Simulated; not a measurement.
Theory: DFT PBE, scalar-relativistic, plane waves, PAW. All cells share a 420 eV cutoff and Γ-centred k meshes spaced about 0.3 Å⁻¹ or finer (0.25 for metals, 2π included). These runs have no spin polarisation.

Temperature and zero-point effects are left out.

Compare these two cells of Ta2NiP4, each relaxed at this level.

A. Space group I4/mmm (No. 139), tetragonal, a = 5.765 Å, c = 6.443 Å. Ta is surrounded by 8 P at 2.60 Å, 2 Ni at 2.88 Å and 2 Ta at 3.22 Å; around Ni lie 8 P at 2.60 Å and 4 Ta at 2.88 Å; around P lie 2 Ni at 2.60 Å, 4 Ta at 2.60 Å, 4 P at 2.88 Å and 2 P at 3.22 Å.

B. Space group P-3m1 (No. 164), trigonal, a = 3.321 Å, c = 11.036 Å. Ta is surrounded by 6 P at 2.51–2.57 Å and 1 Ni at 2.88 Å; Ni has 6 P at 2.29 Å and 2 Ta at 2.88 Å; around P on its first site lie 3 Ni at 2.29 Å and 3 Ta at 2.51 Å; P on its second site is surrounded by 3 Ta at 2.57 Å and 3 P at 2.68 Å.

Question: Which would you expect to be lower, and how large is the difference?

Answer: B is lower, by 0.31 eV/atom. A has space group I4/mmm (No. 139), 15.3 Å³/atom and no gap on its mesh; B has space group P-3m1 (No. 164), 15.1 Å³/atom and no gap. Counting P atoms around Ni and Ta (those within 1.25 times the shortest such distance or 1.15 times the sum of covalent radii), A has Ta 8, Ni 8 and B has Ta 6, Ni 6. Both come from trial cells of a structure search, whose lowest cell (C2/m, 15.1 Å³/atom) lies 26 meV/atom below the lower of the two.

Spin–orbit coupling, which can matter for Ta, is left out. Trial moments fell under 0.15 μB along the way in I4/mmm and P-3m1; another start might hold them. With atoms moved at random, B (by 26 meV/atom) fell into a lower structure. A had no clear such test and can be a saddle point. Some types were kept out of the candidates beforehand, so the set may lack a known form.

Wall time of the runs, where recorded: PBE cell relaxation (5 runs, 7 atoms), 90 s to 3.6 min each on one thread; PBE phonon run, 19 min on 3 threads. They ran on Arm Neoverse V1. Launch command of the longest: `dft run input.yaml --threads 3 --pin off --max-ram 7680MiB --backend cpu --events-out ev --progress --plain --runs-dir out`. The times give a sense of scale, and aren't a controlled comparison. The hosts were shared, and the program was a development build.
